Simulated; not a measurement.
Cr started on a Ga site in zincblende GaN, 64 atoms, charge +3

All numbers come from an electronic-structure code (PAW, plane waves, no spin–orbit coupling) at the single k point (¼, ¼, ¼) without its symmetry partners. The atoms were relaxed with PBEsol in a fixed cell; other functionals are single points on those atoms unless said otherwise. The valence top and gap of the host come from its small cell on a dense mesh, with the band extrema sought between the mesh points, lined up by the mean potential, PBEsol gap 1.70 eV, HSE06 gap 3.00 eV. The charge correction uses an assumed dielectric constant of 9.7.

Cell: a = 8.996 Å, b = 8.996 Å, c = 8.996 Å, α = 90.00°, β = 90.00°, γ = 90.00°.

Nearest atoms after relaxation, from the placed atom (for vacancies from the middle of the vacant sites): N at 1.75 Å, N at 1.77 Å, N at 1.77 Å, N at 1.77 Å, Ga at 3.21 Å, Ga at 3.21 Å, Ga at 3.21 Å, Ga at 3.22 Å.

Chemical potentials μ are those of reference phases of the elements at zero temperature by the same functional (the usual solids, diamond for C, grey Sn, and the molecules H2, N2, O2, F2, Cl2, Br2 and S8).

```
functional  E(defect) − E(host) − Σ nμ + q·E_VBM (eV)  monopole (eV)  alignment (eV)  formation energy at E_F = VBM (eV)  moment (μB)              wall time, shared host
    PBEsol                                      -1.55           2.11           -0.36                                0.20  0 (no spin)  5.9 s on NVIDIA GB200 (relaxation)
```

Question: Estimate the formation energy and moment that HSE06 gives on these atoms.

Answer: -0.56 eV at E_F = VBM (-2.40 eV before the monopole term 2.11 eV and the alignment -0.27 eV), moment 0 (no spin).

Question: How does the monopole term follow by hand for this cubic cell?

Answer: q²·α·e²/(4πε₀)/(2εL) with the Madelung constant α = 2.837 and e²/4πε₀ = 14.40 eV·Å: 9 × 2.837 × 14.40 / (2 × 9.7 × 8.996) = 2.11 eV.

HSE06 one-electron levels near the gap (the ten most localised at most), from the host's valence top, not corrected for the charge's images:

```
level (eV)  spin  filling  atoms sharing it  element of the atom with most weight
     -0.18  both     2.00              37.7                                spread
     -0.18  both     2.00              37.7                                spread
      1.78  both     0.00               2.9                                    Cr
      1.78  both     0.00               2.9                                    Cr
      3.20  both     0.00               4.6                                    Cr
```

All elements are taken at their own reference at once; growth conditions shift these energies, within the limits that competing phases set.

The runs had no spin; a d shell or close levels can favour a state with a moment.

One k point and a cell of this size can leave errors of several tenths of an eV in such numbers.
